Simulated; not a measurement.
# Na2S (element-swapped structure): how the settings move a relaxation

Aim: see which settings change the result for Na2S (element-swapped structure), by how much, and at what cost.

Program: an electronic-structure code. Level of theory: reference: DFT PBE, plane waves, PAW, scalar-relativistic, no spin polarisation. These are calculated values, not measurements.

1 further run of the same task is left out (it didn't finish).

**1. Starting point**

Symmetry: Fm-3m, No. 225, cubic system. Conventional cell: a = 6.445 Å, b = 6.445 Å, c = 6.445 Å, α = 90.00°, β = 90.00°, γ = 90.00°. Around Na (site symmetry -43m) lie 4 S at 2.79 Å. Around S (site symmetry m-3m) lie 8 Na at 2.79 Å.

Structure file:

```
CELL_PARAMETERS angstrom
0.00000 3.22242 3.22242
3.22242 0.00000 3.22242
3.22242 3.22242 0.00000
ATOMIC_POSITIONS crystal
Na 0.25000 0.25000 0.25000
Na 0.75000 0.75000 0.75000
S 0.00000 0.00000 0.00000
```

**2. Baseline**

input.yaml

```yaml
crystal:
  lattice:
    - [0.0, 3.222417, 3.222417]
    - [3.222417, 0.0, 3.222417]
    - [3.222417, 3.222417, 0.0]
  atoms:
    - { symbol: Na, position: [0.25, 0.25, 0.25] }
    - { symbol: Na, position: [0.75, 0.75, 0.75] }
    - { symbol: S, position: [0.0, 0.0, 0.0] }
  symmetry: { tolerance: 0.0003 }
kpoints:
  mp_grid: { grid: [5, 5, 5], shift: [0, 0, 0] }
magnetization:
  spin_polarized: false
scf:
  occupations: { method: fermi_dirac, width: 0.0586 }
hamiltonian:
  pseudopotentials: { kind: paw }
  xc: pbe
basis:
  ecutwfc: 420
output:
  forces: true
  stress: true
  eigenvalues: true
relax:
  max_steps: 40
  cell: {}
```

Run with:

```sh
$ dft run input.yaml --threads 1 --pin off --max-ram 2560MiB --backend cpu --events-out ev --progress --plain --runs-dir out
```

**3. Variant: starting moments, spin_polarized true**

input.yaml, as its differences from that of step 2:

```diff
@@ -6,5 +6,5 @@
   atoms:
-    - { symbol: Na, position: [0.25, 0.25, 0.25] }
-    - { symbol: Na, position: [0.75, 0.75, 0.75] }
-    - { symbol: S, position: [0.0, 0.0, 0.0] }
+    - { symbol: Na, position: [0.25, 0.25, 0.25], spin: 0.2 }
+    - { symbol: Na, position: [0.75, 0.75, 0.75], spin: 0.2 }
+    - { symbol: S, position: [0.0, 0.0, 0.0], spin: 0.2 }
   symmetry: { tolerance: 0.0003 }
@@ -13,3 +13,3 @@
 magnetization:
-  spin_polarized: false
+  spin_polarized: true
 scf:
```

**4. Variant: lower_state_search standard**

input.yaml, as its differences from that of step 2:

```diff
@@ -16,2 +16,3 @@
   occupations: { method: fermi_dirac, width: 0.0586 }
+  lower_state_search: standard
 hamiltonian:
@@ -25,2 +26,6 @@
   eigenvalues: true
+  write_density: true
+  write_potential: true
+  elf: true
+  volumetric_format: npy
 relax:
```

**5. Changed: eigensolver.kind davidson, xc revpbe**

input.yaml, as its differences from that of step 2:

```diff
@@ -16,5 +16,6 @@
   occupations: { method: fermi_dirac, width: 0.0586 }
+  eigensolver: { kind: davidson }
 hamiltonian:
   pseudopotentials: { kind: paw }
-  xc: pbe
+  xc: revpbe
 basis:
```

Q: Predict the outcome of this session. Wanted: for each run, ending; energy change; pressure; gap; force.

**Answer**, as computed:

```
                                     run     ending   energy change  pressure (GPa)  gap (eV)  force (eV/Å)  cycles   time
                               reference  converged               0             0.0      2.45          0.00      25  2.9 s
1: starting moments, spin_polarized true  converged    0.0 meV/atom             0.0      2.45          0.00      36  6.3 s
          2: lower_state_search standard  converged    0.0 meV/atom             0.0      2.45          0.00      33  3.5 s
 3: eigensolver.kind davidson, xc revpbe  converged  not comparable             0.0      2.50          0.00      31  3.8 s
```

Times don't compare one to one where runs were asked for different outputs or read a saved state (see the inputs); cycles may leave out searches for a lower state.

**Reading.** Of the converged runs whose energies compare with the reference's, none moves it noticeably. The gap spans 2.45 to 2.50 eV over the reference and the converged variants.

The gaps are Kohn-Sham values of a semilocal functional, not quasiparticle or optical gaps. Such gaps usually fall short of the measured ones.

Run times: 5 timed runs behind this (inputs of 3 atoms; 1 unconverged or failed) lasted 1.6 to 6.3 s of wall time each (median 3.5 s), on one thread of Intel Xeon Platinum 8375C (Ice Lake). The hosts were shared, and the program was a development build.
